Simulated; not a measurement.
# MgTe: a single-point run

Aim: a sound single-point run of MgTe. The structure is shown as the input types it.

Computed with an electronic-structure code (density functional or hybrid calculation with the settings of its input, plane waves (as first typed), unless a step's input says otherwise).

**1. The starting structure**

Symmetry: P6_3mc, No. 186, hexagonal system. Conventional cell: a = 4.578 Å, b = 4.578 Å, c = 7.455 Å, α = 90.00°, β = 90.00°, γ = 120.00°. Mg (site symmetry 3m) is surrounded by 4 Te at 2.80 Å. Te (site symmetry 3m) has 4 Mg at 2.80 Å as nearest neighbours.

As a file:

```
CELL_PARAMETERS angstrom
4.57764 0.00000 0.00000
-2.28882 3.96435 0.00000
0.00000 0.00000 7.45509
ATOMIC_POSITIONS crystal
Mg 0.33333 0.66667 0.99939
Mg 0.66667 0.33333 0.49939
Te 0.33333 0.66667 0.37561
Te 0.66667 0.33333 0.87561
```

**2. The calculation**

Contents of input.yaml:

```yaml
crystal:
  lattice:
    - [4.5776356408, 0.0, 0.0]
    - [-2.2888178204, 3.9643487542, 0.0]
    - [0.0, 0.0, 7.4550892847]
  atoms:
    - { symbol: Mg, position: [0.3333333333, 0.6666666667, -0.0006080512] }
    - { symbol: Mg, position: [0.6666666667, 0.3333333333, 0.4993919488] }
    - { symbol: Te, position: [0.3333333333, 0.6666666667, 0.3756080512] }
    - { symbol: Te, position: [0.6666666667, 0.3333333333, 0.8756080512] }
kpoints:
  mp_grid: { grid: [6, 6, 2] }
hamiltonian:
  xc: pbe
scf:
  occupations: { method: fixed }
  n_extra_bands: 5
  mixing: { beta: 0.005 }
  max_iter: 76
output:
  forces: true
  stress: true
  eigenvalues: true
```

Command:

```sh
$ dft run input.yaml --threads 4 --pin off --max-ram 3686MiB --backend cpu --events-out ev --progress --plain --runs-dir out
```

**Question.** How will this run end, and is anything wrong with its input?

The program finished normally. That alone doesn't make the input a sound one.

In the input, scf.mixing.beta is 0.005. The risk: mixing too weak. Here it converged all the same; such a setting changes the road, not the converged state.

The test: delete scf.mixing.beta (the default then holds).

Time and hardware: of two timed runs behind this (inputs of 4 atoms), the shorter took 3.6 s of wall time and the longer 9.3 s, on 4 threads of Arm Neoverse N1. Of these: PBE single point, 3.6 s. The hosts were shared with other jobs. The program was a development build.
